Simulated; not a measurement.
# Trial structures of Si: starts and ends

Theory: DFT PBE, scalar-relativistic, plane waves, PAW. All cells share a 420 eV cutoff and Γ-centred k meshes spaced at most about 0.3 Å⁻¹ (about 0.25 or finer for metals, 2π included). No spin polarisation in the final relaxations.

Each guess was relaxed in cell and atoms at zero pressure, within the symmetry of its start. These are static total energies at zero pressure. Coordination counts all near atoms (those within 1.25 times the shortest such distance or 1.15 times the sum of covalent radii; a plus sign parts nearer from farther groups; the shortest distance is added where it is long for a bond; a slash parts the counts of unlike sites).

```
guess                           made from  start group  V start (Å³/atom)  end group  V end (Å³/atom)  coordination at the end  gap on mesh (eV)  E over the lowest end (meV/atom)
    1      6-connected net of one element        P-62m               13.4      P-62m             17.2                 Si 6/6+2                 0                               201
    2                         random cell         Immm               22.6     I4/mmm             14.5       Si 10+4 from 2.7 Å                 0                               190
    3  4-, 6-connected net of one element       P4/mbm               13.5     P4/mbm             17.1                   Si 5/6                 0                                62
    4      5-connected net of one element         Cmmm               16.0          ?                ?                        ?                 ?                                 ?
    5  4-, 5-connected net of one element          P-1               12.9       C2/m             16.8                   Si 5/6                 0                                61
    6      4-connected net of one element        Fm-3m               22.2      Fm-3m             26.9                     Si 4              0.17                                 0
    7  3-, 4-connected net of one element          R3m               24.9       R-3m             29.7                     Si 4              0.77                                60
```

Guess 4 as it starts:

```
Si
1.0
     3.42778   -8.04876    0.00000
     3.42778    8.04876    0.00000
     0.00000    0.00000    2.32361
Si
8
Direct
  0.23895 0.09741 0.50000
  0.76105 0.90259 0.50000
  0.09741 0.23895 0.50000
  0.90259 0.76105 0.50000
  0.52601 0.14577 0.50000
  0.47399 0.85423 0.50000
  0.14577 0.52601 0.50000
  0.85423 0.47399 0.50000
```

Question: Predict the end of this guess and its energy over the lowest end.

Answer: It ends in space group Cmmm (No. 65), with a = 6.721 Å, b = 18.086 Å, c = 2.615 Å, 19.9 Å³/atom and no gap. It lies 141 meV/atom over the lowest end, above guess 3 and below guess 2. Counting all near atoms, this end has Si 5 and the lowest (guess 6) has Si 4.

```xyz
8
Lattice="3.3607 -9.0428 0.0000 3.3607 9.0428 0.0000 0.0000 0.0000 2.6149" Properties=species:S:1:pos:R:3 pbc="T T T"
Si    1.1927   -1.2224    1.3075
Si    5.5287    1.2224    1.3075
Si    1.1927    1.2224    1.3075
Si    5.5287   -1.2224    1.3075
Si    2.1818   -3.4207    1.3075
Si    4.5396    3.4207    1.3075
Si    2.1818    3.4207    1.3075
Si    4.5396   -3.4207    1.3075
```

The k mesh leaves some 4 meV/atom of noise in the energy of each metallic cell. Kohn–Sham gaps at this level usually fall short of measured ones. Cells relaxed within their symmetry can be saddle points; a later kick test found a lower structure for Si C2/m, Si P4/mbm and Si I4/mmm. The part of the Crystallography Open Database at hand lists Si in space groups No. 64, 74, 164, 191, 194 and others; sharing a group (Fm-3m) doesn't make a cell the listed structure. Some types were kept out of the candidates beforehand, so the set may lack a known form.

The four-connected ends are open and gapped, while every end with more neighbours is denser and metallic. Four valence electrons per atom can saturate four two-centre bonds, but extra contacts must share them, which broadens and overlaps the bands. Coordination alone doesn't set the energy, however: the four-connected R-3m end is level with the two 5/6-coordinated ones, probably because strained bond angles cost it what saturated bonding gains.

Guess 4 also breaks any simple ordering, lying well above those 5/6-coordinated ends. Its atoms form flat three-connected sheets stacked directly over one another, with contacts of 2.615 Å along c, long for a Si–Si bond. Silicon gains little from π bonding in flat sheets, and the four-membered rings add angular strain, which together plausibly explain the penalty.

The lowest end is not diamond-type silicon, the known ground state at ambient pressure, whose space group is absent from the listed ends. The energies therefore rank these trial structures against an open framework and understate their distance from the true ground state.

Cost: 7 of the runs behind this (PBE cell relaxation) took 16 s to 4.5 min of wall time each (median 54 s), on one thread of various AMD EPYC, Arm Neoverse and Intel Xeon processors. Launch command: `dft run input.yaml --threads 1 --pin off --max-ram 2560MiB --backend cpu --events-out ev --progress --plain --runs-dir out`. The hosts were shared with other jobs. The program was a development build.
